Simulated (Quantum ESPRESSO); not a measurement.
# KF (Carobbiite): modes at Γ and the response to a field

Which modes does KF (Carobbiite) have at the zone centre?

Method: DFT PBE, scalar-relativistic, plane waves, GBRV ultrasoft pseudopotentials, in Quantum ESPRESSO 7.5.

### 1. Set-up

Symmetry: Fm-3m, No. 225, cubic system. Conventional cell: a = 5.344 Å, b = 5.344 Å, c = 5.344 Å, α = 90.00°, β = 90.00°, γ = 90.00°. Nearest to K lie 6 F at 2.67 Å. F has 6 K at 2.67 Å nearest. Farther neighbours and most contacts between anions are not listed.

### 2. A first look

A cheap run with smearing and empty bands tells whether the crystal has a gap, which decides between fixed occupations and smearing later on.

Input file probe.in:

```
 &control
    calculation='scf',
    prefix='x',
    outdir='./tmp',
    pseudo_dir='./pseudo',
    tprnfor=.true.,
    tstress=.true.,
    verbosity='high',
 /
 &system
    ibrav=0,
    nat=2,
    ntyp=2,
    ecutwfc=55.0,
    ecutrho=440.0,
    occupations='smearing',
    smearing='gaussian',
    degauss=0.01,
 /
 &electrons
    conv_thr=1.0d-07,
    mixing_beta=0.7,
    electron_maxstep=100,
 /
ATOMIC_SPECIES
 K      39.0983  K.upf
 F      18.9984  F.upf
CELL_PARAMETERS angstrom
    -2.671850000    0.000000000    2.671850000
     0.000000000    2.671850000    2.671850000
    -2.671850000    2.671850000    0.000000000
ATOMIC_POSITIONS crystal
 K      0.000000000   0.000000000   0.000000000
 F      0.500000000   0.500000000   0.500000000
K_POINTS automatic
 6 6 6 0 0 0
```

Launch:

```bash
$ OMP_NUM_THREADS=1 mpirun -n 4 pw.x -nk 4 -in probe.in > probe.out
```

What it wrote:

```text
[banners, grids, parts of the stress and lines that vanish by symmetry left out]
Program PWSCF v.7.5
     Message from routine setup:
     using ibrav=0 with symmetry is DISCOURAGED, use correct ibrav instead
[...]
kinetic-energy cutoff     =      55.0000  Ry
     charge density cutoff     =     440.0000  Ry
     scf convergence threshold =      1.0E-07
[...]
Exchange-correlation=  SLA  PW   PBX  PBC
                           (   1   4   3   4   0   0   0)
[...]
48 Sym. Ops., with inversion, found
[...]
(     0          1          0      )
                  (     0          0          1      )
[...]
(  0.0000000  1.0000000  0.0000000 )
                  ( -0.0000000 -0.0000000  1.0000000 )
[...]
(     1          0         -1      )
                  (     0          0         -1      )
[...]
( -0.0000000 -1.0000000 -0.0000000 )
[...]
(     0          1         -1      )
                  (     0          1          0      )
[...]
( -1.0000000  0.0000000  0.0000000 )
                  (  0.0000000  1.0000000 -0.0000000 )
[...]
number of k points=    16  Gaussian smearing, width (Ry)=  0.0100
[...]
End of self-consistent calculation
[...]
the Fermi energy is     5.7966 ev
!    total energy              =    -105.84862940 Ry
[...]
convergence has been achieved in   7 iterations
[...]
atom    1 type  1   force =     0.00000000    0.00000000    0.00000000
     atom    2 type  2   force =     0.00000000    0.00000000    0.00000000
[...]
Total force =     0.000000     Total SCF correction =     0.000000
[...]
total   stress  (Ry/bohr**3)                   (kbar)     P=       13.81
[...]
XML data file, charge density, pseudopotentials, collected wavefunctions

   JOB DONE.
```

It took 3.2 s on 4 MPI ranks of Arm Neoverse V2, shared host.

This step gave:

- volume per atom: 19.07 Å³
- pressure: 1.381 GPa
- gap on the k-mesh: 6.176 eV

A gap of 6.2 eV opens on this mesh, so the crystal is taken as an insulator; the start stands at 1.4 GPa.

### 3. Relaxing the cell and atoms

The relaxation runs at a cutoff a fifth above that of the response, since stress converges more slowly with the basis than frequencies do. Forces and stress are brought to rest with tight thresholds.

Input file relax.in:

```
 &control
    calculation='vc-relax',
    prefix='x',
    outdir='./tmp',
    pseudo_dir='./pseudo',
    tprnfor=.true.,
    tstress=.true.,
    forc_conv_thr=2.0d-05,
    etot_conv_thr=1.0d-07,
    nstep=40,
 /
 &system
    ibrav=0,
    nat=2,
    ntyp=2,
    ecutwfc=66,
    ecutrho=528.0,
    occupations='fixed',
    nbnd=10,
 /
 &electrons
    conv_thr=1.0d-11,
    mixing_beta=0.7,
    electron_maxstep=100,
 /
 &ions
 /
 &cell
    press_conv_thr=0.2,
 /
ATOMIC_SPECIES
 K      39.0983  K.upf
 F      18.9984  F.upf
CELL_PARAMETERS angstrom
    -2.671850000    0.000000000    2.671850000
     0.000000000    2.671850000    2.671850000
    -2.671850000    2.671850000    0.000000000
ATOMIC_POSITIONS crystal
 K      0.000000000   0.000000000   0.000000000
 F      0.500000000   0.500000000   0.500000000
K_POINTS automatic
 8 8 8 0 0 0
```

Launch:

```bash
$ OMP_NUM_THREADS=1 mpirun -n 4 pw.x -nk 4 -in relax.in > relax.out
```

What it wrote:

```text
[banners, grids, parts of the stress and lines that vanish by symmetry left out]
[banner, memory and clock lines left out]
Program PWSCF v.7.5

[...]
kinetic-energy cutoff     =      66.0000  Ry
     charge density cutoff     =     528.0000  Ry
     scf convergence threshold =      1.0E-11
[...]
energy convergence thresh.=      1.0E-07
     force convergence thresh. =      2.0E-05
     press convergence thresh. =      2.0E-01
     Exchange-correlation=  SLA  PW   PBX  PBC
                           (   1   4   3   4   0   0   0)
[...]
48 Sym. Ops., with inversion, found
[...]
number of k points=    29
[...]
End of self-consistent calculation
[...]
highest occupied, lowest unoccupied level (ev):     1.5099    7.6861
!    total energy              =    -105.84911501 Ry
[...]
convergence has been achieved in  13 iterations
[...]
atom    1 type  1   force =     0.00000000    0.00000000   -0.00000000
     atom    2 type  2   force =    -0.00000000    0.00000000   -0.00000000
     Total force =     0.000000     Total SCF correction =     0.000000
[...]
total   stress  (Ry/bohr**3)                   (kbar)     P=       12.45
[...]
number of bfgs steps    =   0
[...]
CELL_PARAMETERS (angstrom)
[...]
ATOMIC_POSITIONS (crystal)
K               -0.0000000000        0.0000000000        0.0000000000
F                0.5000000000        0.5000000000        0.5000000000
[...]
New effective cutoffs (rho, wfc):  525.46   65.70
[...]
End of self-consistent calculation
[...]
highest occupied, lowest unoccupied level (ev):     1.4658    7.6088
!    total energy              =    -105.84924119 Ry
[...]
convergence has been achieved in   8 iterations
[...]
atom    1 type  1   force =     0.00000000    0.00000000    0.00000000
     atom    2 type  2   force =     0.00000000    0.00000000    0.00000000
     Total force =     0.000000     Total SCF correction =     0.000000
[...]
total   stress  (Ry/bohr**3)                   (kbar)     P=       10.24
[...]
number of bfgs steps    =   1
[...]
WARNING: bfgs curvature condition failed, Theta= 0.969
[...]
CELL_PARAMETERS (angstrom)
[...]
ATOMIC_POSITIONS (crystal)
K               -0.0000000000        0.0000000000        0.0000000000
F                0.5000000000        0.5000000000        0.5000000000
[...]
New effective cutoffs (rho, wfc):  523.03   65.40
[...]
End of self-consistent calculation
[...]
highest occupied, lowest unoccupied level (ev):     1.4178    7.5246
!    total energy              =    -105.84935250 Ry
[...]
convergence has been achieved in  10 iterations
[...]
atom    1 type  1   force =     0.00000000    0.00000000    0.00000000
     atom    2 type  2   force =     0.00000000    0.00000000    0.00000000
     Total force =     0.000000     Total SCF correction =     0.000000
[...]
total   stress  (Ry/bohr**3)                   (kbar)     P=        7.88
[...]
number of bfgs steps    =   2
[...]
CELL_PARAMETERS (angstrom)
[...]
ATOMIC_POSITIONS (crystal)
[...]
New effective cutoffs (rho, wfc):  519.41   64.94
[...]
End of self-consistent calculation
[...]
number of bfgs steps    =   3
[...]
CELL_PARAMETERS (angstrom)
[...]
ATOMIC_POSITIONS (crystal)
[...]
New effective cutoffs (rho, wfc):  514.57   64.34
[...]
End of self-consistent calculation
[...]
highest occupied, lowest unoccupied level (ev):     1.2528    7.2350
!    total energy              =    -105.84952600 Ry
[...]
convergence has been achieved in  11 iterations
[...]
atom    1 type  1   force =     0.00000000   -0.00000000    0.00000000
     atom    2 type  2   force =    -0.00000000    0.00000000   -0.00000000
     Total force =     0.000000     Total SCF correction =     0.000000
[...]
total   stress  (Ry/bohr**3)                   (kbar)     P=        0.21
[...]
number of bfgs steps    =   4
[...]
CELL_PARAMETERS (angstrom)
[...]
ATOMIC_POSITIONS (crystal)
[...]
New effective cutoffs (rho, wfc):  514.33   64.31
[...]
End of self-consistent calculation
[...]
highest occupied, lowest unoccupied level (ev):     1.2483    7.2269
!    total energy              =    -105.84952613 Ry
[...]
convergence has been achieved in   6 iterations
[...]
atom    1 type  1   force =     0.00000000    0.00000000    0.00000000
     atom    2 type  2   force =     0.00000000    0.00000000    0.00000000
     Total force =     0.000000     Total SCF correction =     0.000000
[...]
total   stress  (Ry/bohr**3)                   (kbar)     P=        0.01
[...]
number of bfgs steps    =   5
[...]
small trust_radius: resetting bfgs history
[...]
CELL_PARAMETERS (angstrom)
[...]
ATOMIC_POSITIONS (crystal)
[...]
New effective cutoffs (rho, wfc):  514.33   64.31
[...]
End of self-consistent calculation
[...]
highest occupied, lowest unoccupied level (ev):     1.2482    7.2269
!    total energy              =    -105.84952613 Ry
[...]
convergence has been achieved in   2 iterations
[...]
atom    1 type  1   force =    -0.00000000    0.00000000   -0.00000000
     atom    2 type  2   force =     0.00000000    0.00000000   -0.00000000
     Total force =     0.000000     Total SCF correction =     0.000000
[...]
total   stress  (Ry/bohr**3)                   (kbar)     P=        0.00
[...]
bfgs converged in   7 scf cycles and   6 bfgs steps
[...]
End of BFGS Geometry Optimization
     Final enthalpy           =    -105.8495261306 Ry
     File ./tmp/x.bfgs deleted, as requested
[...]
CELL_PARAMETERS (angstrom)
[...]
ATOMIC_POSITIONS (crystal)
K               -0.0000000000        0.0000000000       -0.0000000000
F                0.5000000000        0.5000000000        0.5000000000
[...]
Final scf calculation at the relaxed structure.
[...]
kinetic-energy cutoff     =      66.0000  Ry
     charge density cutoff     =     528.0000  Ry
     scf convergence threshold =      1.0E-13
[...]
press convergence thresh. =      2.0E-01
     Exchange-correlation=  SLA  PW   PBX  PBC
                           (   1   4   3   4   0   0   0)
[...]
48 Sym. Ops., with inversion, found
[...]
number of k points=    29
[...]
c_bands:  1 eigenvalues not converged
     c_bands:  1 eigenvalues not converged
     c_bands:  1 eigenvalues not converged
     c_bands:  1 eigenvalues not converged
     c_bands:  1 eigenvalues not converged
[...]
End of self-consistent calculation
[...]
highest occupied, lowest unoccupied level (ev):     1.2482    7.2269
!    total energy              =    -105.84961135 Ry
[...]
convergence has been achieved in  29 iterations
[...]
atom    1 type  1   force =     0.00000000   -0.00000000   -0.00000000
     atom    2 type  2   force =     0.00000000    0.00000000    0.00000000
     Total force =     0.000000     Total SCF correction =     0.000000
[...]
total   stress  (Ry/bohr**3)                   (kbar)     P=        0.02
[...]
XML data file, charge density, pseudopotentials, collected wavefunctions
```

Elapsed: 53 s, on 4 MPI ranks.

Relaxation path:

```csv
step,energy less that of the first step (eV),largest force (eV/Å),pressure (GPa),volume (Å³)
1,0.0000,0.0000,1.24,38.15
2,-0.0017,0.0000,1.02,38.39
3,-0.0032,0.0000,0.79,38.66
4,-0.0048,0.0000,0.45,39.06
5,-0.0056,0.0000,0.02,39.62
6,-0.0056,0.0000,0.00,39.64
7,-0.0056,0.0000,0.00,39.64
8,-0.0068,0.0000,0.00,39.64
```

| conventional cell, symmetrised | before | after | change |
| --- | --- | --- | --- |
| a (Å) | 5.344 | 5.413 | +1.3 % |
| b (Å) | 5.344 | 5.413 | +1.3 % |
| c (Å) | 5.344 | 5.413 | +1.3 % |
| volume (Å³/atom) | 19.07 | 19.82 | +3.9 % |

The relaxed structure:

```
K F
1.0
    -2.70631    0.00000    2.70631
     0.00000    2.70631    2.70631
    -2.70631    2.70631    0.00000
K F
1 1
Direct
  0.00000 0.00000 0.00000
  0.50000 0.50000 0.50000
```

The last row of the table of steps is pw.x's closing run on a basis chosen anew for the final cell, so its energy can jump.

Read from the output:

```yaml
volume_per_atom: 19.82 Å³
pressure: 0.002 GPa
gap_on_the_k_mesh: 5.979 eV
```

The volume changes by +3.9 % from the cell with which this run began.

### 4. Ground state

The response is built on this ground state, so it is converged far tighter than an energy would need. With a gap, occupations are fixed, which also allows the response to an electric field.

Input file scf.in:

```
 &control
    calculation='scf',
    prefix='x',
    outdir='./tmp',
    pseudo_dir='./pseudo',
    tprnfor=.true.,
    tstress=.true.,
 /
 &system
    ibrav=0,
    nat=2,
    ntyp=2,
    ecutwfc=55.0,
    ecutrho=440.0,
    occupations='fixed',
    nbnd=10,
 /
 &electrons
    conv_thr=1.0d-12,
    mixing_beta=0.7,
    electron_maxstep=100,
 /
ATOMIC_SPECIES
 K      39.0983  K.upf
 F      18.9984  F.upf
CELL_PARAMETERS angstrom
    -2.706306287    0.000000000    2.706306287
     0.000000000    2.706306287    2.706306287
    -2.706306287    2.706306287    0.000000000
ATOMIC_POSITIONS crystal
 K      0.000000000   0.000000000   0.000000000
 F      0.500000000   0.500000000   0.500000000
K_POINTS automatic
 8 8 8 0 0 0
```

Launch:

```bash
$ OMP_NUM_THREADS=1 mpirun -n 4 pw.x -nk 4 -in scf.in > scf.out
```

What it wrote:

```text
[banners, grids, parts of the stress and lines that vanish by symmetry left out]
[banner, memory and clock lines left out]
Program PWSCF v.7.5

[...]
kinetic-energy cutoff     =      55.0000  Ry
     charge density cutoff     =     440.0000  Ry
     scf convergence threshold =      1.0E-12
[...]
Exchange-correlation=  SLA  PW   PBX  PBC
                           (   1   4   3   4   0   0   0)
[...]
48 Sym. Ops., with inversion, found
[...]
number of k points=    29
[...]
End of self-consistent calculation
[...]
highest occupied, lowest unoccupied level (ev):     1.2483    7.2269
!    total energy              =    -105.84912771 Ry
[...]
convergence has been achieved in  19 iterations
[...]
atom    1 type  1   force =     0.00000000   -0.00000000    0.00000000
     atom    2 type  2   force =     0.00000000    0.00000000    0.00000000
     Total force =     0.000000     Total SCF correction =     0.000000
[...]
total   stress  (Ry/bohr**3)                   (kbar)     P=        0.81
[...]
XML data file, charge density, pseudopotentials, collected wavefunctions
```

Elapsed: 7.6 s, on 4 MPI ranks; 30 s of CPU time.

This step gave:

```yaml
pressure: 0.081 GPa
```

The cell stands at 0.081 GPa, close enough for phonons.

[end of part 1 of 5]

[Host names and launcher messages were left out of these logs when they were recorded.]

[Logs are printed without paths, hosts, clocks, repeated set-up lines and the standing remarks that a program may print on its own settings, such as how far it seeks lower states.]

[Hosts, paths, dates, database ids (printed as entryN), source tags and the programs' standing remarks are cut or masked in the printed files.]
